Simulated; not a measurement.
An input for a plane-wave PAW code:

```yaml
crystal:
  lattice:
    - [3.2706300253, 0.0, 0.0]
    - [0.0, 3.2706300253, 0.0]
    - [0.0, 0.0, 3.2706300253]
  atoms:
    - { symbol: Zr, position: [0.0, 0.0, 0.0] }
    - { symbol: Cu, position: [0.5, 0.5, 0.5] }
basis:
  ecutwfc: 500
  ecutrho_ratio: 4
kpoints:
  mp_grid: { grid: [10, 10, 10] }
hamiltonian:
  xc: r2scan
scf:
  occupations: { method: gaussian, width: 0.05 }
output:
  forces: true
  stress: true
  eigenvalues: true
```

Launched as:
```sh
dft run input.yaml --threads 2 --pin off --max-ram 2662MiB --backend cpu --events-out ev --progress --plain --runs-dir out
```

The structure was built from a prototype; whether the compound forms in it isn't claimed.

What the program printed, in part:

```
Pseudopotentials: kind: paw
Pseudopotential: Zr, paw, valence charge 12, recommended cutoff 500 eV (meta_gga), Zr.paw
Pseudopotential: Cu, paw, valence charge 19, recommended cutoff 500 eV (meta_gga), Cu.paw
Crystal: 2 atoms, lattice volume = 34.986 Å³
Basis set: ecut = 500 eV, 895 PW (Γ), exchange–correlation on 96×96×96 points (64 copies of the dense FFT grid, shifted against one another)
Bands: 20, of which v1, the nominal top of the filled ones, is band 16 counted from 1 (15 counted from 0)
Symmetry: 48 space group operations
Space group: Pm-3m (ITA 221), of the structure as read, at distance tolerance 3.3e-5 Å
k-points: 56 of 1000
Initial density: superposition of atomic densities (neutral atoms: chi_scale 0, normalization atom), corrected by the library's trained network
Initial wavefunctions: pseudopotential atomic-orbital guess
Functional: x = r2scan, c = r2scan; τ floored in thin density (d = 2e-4 eV/Å³)
```

SCF trace (energy estimate counted from the last row):
| iteration | ΔE (eV) | density residual (eV) |
| --- | --- | --- |
| 1 | -0.029 | 3.71e-1 |
| 2 | -0.051 | 1.85e-1 |
| 3 | -9.8e-04 | 4.72e-3 |
| 4 | 1.5e-04 | 3.49e-4 |
| 5 | 3.4e-05 | 1.11e-4 |
| 6 | -1.2e-05 | 1.28e-5 |
| 7 | 0.000 | 5.14e-7 |
| 8 | 0.000 | 5.74e-9 |

```
SCF 1 converged in 8 iterations: F = -10826.457255 eV  dr2 = 5.74e-9
SCF converged after 8 iterations
Free energy (F): -10826.457255 eV
E sigma→0 (E₀):  -10826.456028 eV
Entropy (-TS):   -0.002453 eV (-1.227 meV/atom)
Fermi energy:    14.984497 eV
--- Forces (eV/Å), atoms counted from 1 ---
  atom   1  Zr     0.00000000     0.00000000     0.00000000
  atom   2  Cu     0.00000000     0.00000000     0.00000000
--- Stress (GPa, compression-positive) ---
       -1.857734       0.000000       0.000000
        0.000000      -1.857734       0.000000
        0.000000       0.000000      -1.857734
  P = ⅓ Tr σ = -1.8577 GPa (-18.577 kbar)
--- Band table (eV; the first three rows and the last of 56) ---
  k-point 0: bands = ["-101.7931", "-57.5990", "-57.5990", "-57.5990", "-35.6555", "-12.7689", "-12.7689", "-12.7689", "7.3728", "10.7127", "10.7127", "11.9047", "11.9047", "11.9047", "14.8897", "14.8897", "19.1299", "19.1299", "19.1299", "22.0817"]
  k-point 1: bands = ["-101.7931", "-57.5992", "-57.5990", "-57.5990", "-35.6516", "-12.8165", "-12.7651", "-12.7651", "7.5636", "10.7693", "10.7860", "11.8973", "11.8973", "11.9170", "14.8519", "14.9221", "18.5897", "18.5897", "19.1193", "21.4635"]
  k-point 2: bands = ["-101.7931", "-57.5999", "-57.5989", "-57.5989", "-35.6412", "-12.9392", "-12.7550", "-12.7550", "8.1108", "10.9260", "10.9686", "11.8794", "11.8794", "11.9494", "14.7441", "14.8815", "17.6566", "17.6566", "19.0910", "20.4240"]
  k-point 55: bands = ["-101.7929", "-57.6011", "-57.6011", "-57.6011", "-35.5363", "-13.1172", "-13.1172", "-13.1172", "11.5553", "11.5553", "11.5553", "12.3023", "12.3023", "12.4644", "12.4644", "12.4644", "17.7371", "20.4483", "20.4483", "22.2409"]
```

In short (r²SCAN): pressure -1.9 GPa, gap on the mesh zero (metallic).

Run time: 2.2 s on 2 threads of Arm Neoverse V2 (shared host), peak memory 0.4 GiB.
